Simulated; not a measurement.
Computed with DFT PBE, scalar-relativistic, plane waves, PAW. Settings: cutoff 420 eV, Γ-centred meshes spaced at most about 0.3 Å⁻¹, and about 0.25 Å⁻¹ or finer for metals (2π included), Gaussian smearing. Collinear spin in cells that started with moments and kept them past the coarse steps, no spin elsewhere.

Each of these unrelaxed guesses is relaxed in cell and atoms within its symmetry. A guess keeps its type if space group and coordination stay and the shape of the cell changes little (axis ratios within about 15 %, angles within 6°); the volume may change.

1. Lu5N

```
CELL_PARAMETERS angstrom
0.00000 3.91358 3.91358
3.91358 0.00000 3.91358
3.91358 3.91358 0.00000
ATOMIC_POSITIONS crystal
Lu 0.25000 0.25000 0.25000
Lu 0.12831 0.62390 0.62390
Lu 0.62390 0.62390 0.62390
Lu 0.62390 0.62390 0.12831
Lu 0.62390 0.12831 0.62390
N 0.00000 0.00000 0.00000
```

2. Cu2Ni (collinear spin from parallel moments)

```
CELL_PARAMETERS angstrom
0.00000 1.93123 5.79369
1.59084 0.00000 5.79369
1.59084 1.93123 0.00000
ATOMIC_POSITIONS crystal
Cu 0.16667 0.16667 0.83333
Cu 0.83333 0.83333 0.16667
Ni 0.50000 0.50000 0.50000
```

3. Na2ZrO2

```
CELL_PARAMETERS angstrom
1.59887 -6.14045 0.00000
1.59887 6.14045 0.00000
0.00000 0.00000 3.13278
ATOMIC_POSITIONS crystal
Na 0.64608 0.35392 0.50000
Na 0.35392 0.64608 0.50000
Zr 0.00000 0.00000 0.00000
O 0.20526 0.79474 0.00000
O 0.79474 0.20526 0.00000
```

4. ZrTaN

```
CELL_PARAMETERS angstrom
3.93441 0.00000 0.00000
0.00000 3.93441 0.00000
0.00000 0.00000 6.58689
ATOMIC_POSITIONS crystal
Zr 0.00000 0.00000 0.00000
Zr 0.50000 0.50000 0.00000
Ta 0.00000 0.50000 0.16800
Ta 0.50000 0.00000 0.83200
N 0.00000 0.50000 0.73700
N 0.50000 0.00000 0.26300
```

Problem. Which guesses survive the relaxation?

Solution. Guess 1 keeps its type.

```
guess  kept  start group  end group  V start (Å³/atom)  V end  b/a and c/a, end over start  nearest neighbours start  nearest neighbours end
    1   yes        F-43m      F-43m               20.0   27.9                   1.00, 1.00             Lu 6/16, N 16           Lu 6/16, N 16
    2    no         Fmmm     I4/mmm               11.9   11.5                            -              Cu 12, Ni 12            Cu 12, Ni 12
    3    no         Cmmm       Cmmm               12.3   17.7                   1.26, 1.01          Na 6, O 2, Zr 10         Na 4, O 1, Zr 2
    4    no       P4/nmm     P4/nmm               17.0   16.2                   1.00, 0.76           N 9, Ta 4, Zr 4         N 5, Ta 1, Zr 4
```

Neighbours count within 15 % of an atom's shortest distance; end groups are read at 0.02 Å (0.05 Å in metals).

These runs have no spin–orbit coupling, which can matter for Ta. Cells relaxed within their symmetry can be saddle points.

In counts of neighbours, a slash parts the counts of unlike sites.

Timing: 4 of the runs behind this (PBE cell relaxation; inputs of 3 to 6 atoms) needed 2.8 to 20 min of wall time each, on 1 to 4 threads of various Arm Neoverse processors. Launch command of the longest: `dft run input.yaml --threads 4 --pin off --max-ram 8192MiB --backend cpu --events-out ev --progress --plain --runs-dir out`. The hosts were shared, and the program was a development build.
